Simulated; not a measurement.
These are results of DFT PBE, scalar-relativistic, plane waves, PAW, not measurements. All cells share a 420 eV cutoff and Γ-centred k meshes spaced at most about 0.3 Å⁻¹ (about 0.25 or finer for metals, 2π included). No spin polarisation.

Temperature and zero-point effects are left out.

Task: Which of these relaxed structures of Ca2Ta3O is the lowest in energy?
A. Space group P4mm (No. 99), tetragonal, a = 3.218 Å, c = 12.294 Å. Ca on its first site has 4 Ca at 3.22 Å, 4 Ta at 3.28 Å, 1 Ta at 3.50 Å, 1 Ta at 3.76 Å and 4 O at 4.02 Å; Ca on its second site has 1 O at 2.60 Å, 4 Ca at 3.22 Å and 8 Ta at 3.33–3.46 Å; around Ta on its first site lie 4 Ta at 2.67 Å, 4 Ta at 3.22 Å, 4 Ca at 3.46 Å and 1 Ca at 3.76 Å; O has 4 Ta at 2.28 Å, 1 Ca at 2.60 Å, 4 O at 3.22 Å and 8 Ca at 4.02–4.14 Å; 2 more sites not described.
B. Space group P6/mmm (No. 191), hexagonal, a = 5.241 Å, c = 9.256 Å. Ca is surrounded by 1 O at 2.16 Å and 6 Ta at 3.40 Å; Ta has 2 O at 2.62 Å, 4 Ta at 2.62 Å and 4 Ca at 3.40 Å; around O lie 2 Ca at 2.16 Å and 6 Ta at 2.62 Å.

Result: A. The other, B, lies 0.45 eV/atom higher. Counting Ca or Ta atoms around O (for each partner element, those within 1.25 times its shortest distance or 1.15 times the sum of covalent radii, where it is the nearest in units of that sum or under 1.3; a plus sign parts groups by distance over the sum of covalent radii): A has O 5; B has O 2+6. Both come from invented guesses. The lowest form computed isn't among them: it has space group P4mm (No. 99), 23.5 Å³/atom and lies 0.35 eV/atom below the best shown. Even the lowest of the cells shown lies +0.05 eV/atom against the elements.

No dispersion correction is applied, so the spacing and binding between layers, chains or molecules are poorly described (P6/mmm), and this can change margins and order among such cells. These runs have no spin–orbit coupling, which can matter for Ta. A magnetic state wasn't ruled out in cells without spin, among them P4mm, P6/mmm. Cells relaxed within their symmetry can be saddle points. Some types were kept out of the candidates beforehand, so the set may lack a known form.
